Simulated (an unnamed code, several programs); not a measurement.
An ordered 6-atom cell of Zn2CdO3 on the rocksalt lattice (I4/mmm), relaxed with PBE in the unnamed code (plane waves, PAW): it is tetragonal, I4/mmm (No. 139); conventional cell a = 3.210 Å, c = 13.325 Å, 11.44 Å³ an atom. Cd is surrounded by 6 O at 2.27–2.33 Å; O is surrounded by 5 Zn at 2.05–2.27 Å and 1 Cd at 2.33 Å; Zn is surrounded by 6 O at 2.05–2.28 Å; O is surrounded by 4 Cd at 2.27 Å and 2 Zn at 2.28 Å. The cell was then scaled with its shape and fractional coordinates held, which makes it stiffer than a relaxed compression. Spin-unpolarised throughout. Whether this structure exists isn't addressed.

```
V (Å³/atom)  E (meV/atom)
     10.753         21.25
     11.096          5.02
     11.439          0.00
     12.126         16.90
```

**Question.** Pass a cubic E = c₀ + c₁u + c₂u² + c₃u³, with u = V − 11.353 Å³, through these points.

**Answer.** c₀ = 0.30, c₁ = -7.049, c₂ = 42.279, c₃ = -6.9550 (meV and Å³).

**Question.** Where is the minimum, and what bulk modulus follows?

**Answer.** dE/du = 0 at u = +0.085, so V₀ = 11.44 Å³. B = V₀ d²E/dV² = 11.44 × (2c₂ + 6c₃u) = 11.44 × 81.006 = 927 meV/Å³, and 1 meV/Å³ is 0.16022 GPa: 148 GPa. A third-order Birch-Murnaghan fit to all five points gives 11.44 Å³ and 147 GPa.

**Question.** Predict the energy and the pressure at the withheld volume, 11.782 Å³.

**Answer.** With u = +0.429: E ≈ 4.51 meV and P = −dE/dV ≈ -4.07 GPa. The run gives 4.45 meV and, from its stress, -4.05 GPa.

Run times: 5 of the runs behind this (PBE single point; inputs of 6 atoms) needed 6.9 to 7.5 s of wall time each (median 7.1 s), on 2 threads of Arm Neoverse V1. Launch command: `dft run input.yaml --threads 2 --pin off --max-ram 3686MiB --backend cpu --events-out ev --progress --plain --runs-dir out`. The hosts were shared, so the times are rough. The unnamed code was a development build.
